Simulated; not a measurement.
Tl2Ag, a cell with some sites substituted

```yaml
crystal:
  lattice:
    - [3.89391, 0.01485, 0.03070]
    - [-1.93409, 3.21624, 0.01222]
    - [-1.89090, 1.12082, 6.51038]
  atoms:
    - { symbol: Ag, position: [0.98641, 0.02150, 0.96473] }
    - { symbol: Tl, position: [0.21654, 0.69532, 0.76928] }
    - { symbol: Tl, position: [0.66344, 0.22048, 0.27150] }
```

Method: r2SCAN, no spin polarisation; PAW, plane waves to 500 eV, 5×6×3 (shifted by 0, 0.5, 0.5 steps) mesh, fermi-dirac occupations (width 0.1 eV), atoms fixed.

- Formation energy: 0.62 eV an atom against the elements' usual phases (free molecules for gases, crystals otherwise, with no correction for O₂ or N₂), so at this geometry it isn't bound against them. Relaxing would lower it.
- Contacts: Ag–Tl at 2.32 Å: least valence density 0.70 e/Å³ and ELF 0.22 there. These are pseudo-fields; inside the PAW spheres they differ from the all-electron ones.
- Forces: The largest is on Tl2: 5.30 eV/Å, components (0.23, 3.28, -4.15). It makes 161° with the line to a nearest neighbour, Ag1 at 2.32 Å, pointing away from it.
- Electronic structure: It is a metal, with about 0.89 states/eV a cell as the mean within 0.25 eV of the Fermi level, mostly Tl p (66 %) and Tl s (21 %).

Origin: a cell with some sites substituted, so it need not be a known compound. Caveats: the k mesh is coarse if the cell is a metal; atoms or cell far from equilibrium.

The run behind this (3 atoms in its input) took 54 s on 2 threads (processor not recorded). The program was a development build.
